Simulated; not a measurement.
**BaGe: from a trial structure to a relaxed crystal**

Computed with DFT PBE, scalar-relativistic, plane waves, PAW. Cutoff 420 eV, Γ-centred k mesh, Gaussian smearing, no spin polarisation in the final step.

A relaxed cell is given with its space group left out.

```
CELL_PARAMETERS angstrom
3.71934 0.00000 0.00000
0.00000 3.71934 0.00000
0.00000 0.00000 4.64563
ATOMIC_POSITIONS crystal
Ba 0.50000 0.50000 0.50000
Ge 0.00000 0.00000 0.00000
```

Formation energies are uncorrected and refer to the elements' standard structures at the same level.

(1) What space group does it have?

(2) What is its formation energy per atom?

(3) Is it a metal?

Answers

(1) P4/mmm (No. 123). Conventional cell: a = 3.719 Å, c = 4.646 Å. Ba is coordinated by 8 Ge at 3.51 Å and 4 Ba at 3.72 Å; around Ge lie 8 Ba at 3.51 Å and 4 Ge at 3.72 Å.

(2) -0.36 eV/atom.

(3) Yes, bands cross the Fermi level on the 16×16×12 mesh.

The final run used a 16×16×12 mesh on its 2-atom cell and 0.10 eV smearing. For metals, differences of a few meV/atom aren't resolved. The cell came from a trial start, so BaGe may not exist in this structure.

Cost: 2 runs of about 2.2 core-minutes in all, on Arm Neoverse V1 (shared hosts).